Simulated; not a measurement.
**Relaxing niobium (fcc)**

Theory: DFT, RPBE, plane waves (420 eV) with PAW, scalar-relativistic. The PAW files were generated under PBE, with cores re-solved for the functional.

k-point mesh 13×13×13, Fermi-Dirac smearing 0.1 eV, no spin polarisation. Cell and atoms relax.

Starting structure:

```
Nb
1.0
     0.00000    2.07912    2.07912
     2.07912    0.00000    2.07912
     2.07912    2.07912    0.00000
Nb
1
Cartesian
  0.0000 0.0000 0.0000
```

Question: The pressure at the start is 10.9 GPa. By how much does the volume change?

Answer: From 17.98 to 19.12 Å³ per atom, 6.4 %. The final cell has a = 4.245 Å.

Question: How much energy does the relaxation gain?

Answer: 37.2 meV per atom.

The RPBE relaxation behind this took 3.2 s on 2 threads (processor not recorded). The program was a development build.
